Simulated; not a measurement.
## Forms of Cd₃Te₂: one energy to predict

Computed with an electronic-structure code, DFT PBE, scalar-relativistic, plane waves, PAW. All cells share a 420 eV cutoff and Γ-centred k meshes spaced about 0.3 Å⁻¹ or finer (0.25 for metals, 2π included). No spin polarisation.

All energies are static (0 K, no zero-point motion). Rows are sorted by volume; energies count from the lowest form computed. Coordination counts Te atoms around Cd (those within 1.25 times the shortest such distance or 1.15 times the sum of covalent radii, 1.27 where that leaves under three; the shortest distance is added where it exceeds 1.18 times the sum of covalent radii; a slash parts the counts of unlike sites).

| row | form | source | atoms | coordination | V (Å³/atom) | gap on mesh (eV) | ΔE (meV/atom) |
| --- | --- | --- | --- | --- | --- | --- | --- |
| 1 | anti-tetradymite type, R-3m | invented | 5 | Cd 3/6 | 28.6 | 0 | 59 |
| 2 | P6_3/mmc | invented | 10 | Cd 3/6 | 31.8 | 0 | 21 |
| 3 | P6_3/mmc | invented | 10 | Cd 4/6 from 4.0 Å | 37.6 | 0.22 | ? |
| 4 | P-3m1 | invented | 5 | Cd 4/6 from 4.0 Å | 37.8 | 0.23 | 71 |
| 5 | P-4m2 | invented | 5 | Cd 2/4 | 41.1 | 0.21 | 0 |

The cell of row 3:

```
Cd Te
1.0
     4.67583    0.00000    0.00000
    -2.33791    4.04939    0.00000
     0.00000    0.00000   19.87579
Cd Te
6 4
Direct
  0.00000 0.00000 0.25000
  0.00000 0.00000 0.75000
  0.33333 0.66667 0.94777
  0.66667 0.33333 0.44777
  0.33333 0.66667 0.55223
  0.66667 0.33333 0.05223
  0.33333 0.66667 0.10164
  0.66667 0.33333 0.60164
  0.33333 0.66667 0.39836
  0.66667 0.33333 0.89836
```

Problem. How far above the lowest form does the open row lie?

Solution. 70 meV/atom, which puts it above row 1 and level, within the accuracy, with row 4. Counting Te atoms around Cd, row 3 has Cd 4/6 from 4.0 Å and the lowest form (row 5) has Cd 2/4.

An observed structure of this formula, if there is one, may be missing.

No dispersion correction is applied, so the spacing and binding between layers, chains or molecules are poorly described (P6_3/mmc at 37.6 Å³/atom, P-3m1), and this can change margins and order among such cells. Spin–orbit coupling, which can matter for Te, is left out. Kohn–Sham gaps at this level usually fall short of measured ones. The missing spin–orbit coupling can work the other way here. Cells relaxed within their symmetry can be saddle points. Some structure types and database cells were kept out of the candidates from the start, so a known form may be missing.

Wall-clock times, where recorded: PBE cell relaxation (10 runs, 5 to 10 atoms), 26 s to 7.5 min each on one thread; PBE phonon run, 16 min on 3 threads. They ran on Arm Neoverse V2. Launch command of the longest: `dft run input.yaml --threads 3 --pin off --max-ram 7680MiB --backend cpu --events-out ev --progress --plain --runs-dir out`. This isn't a like-for-like benchmark. The hosts were shared with other jobs. The program was a development build.
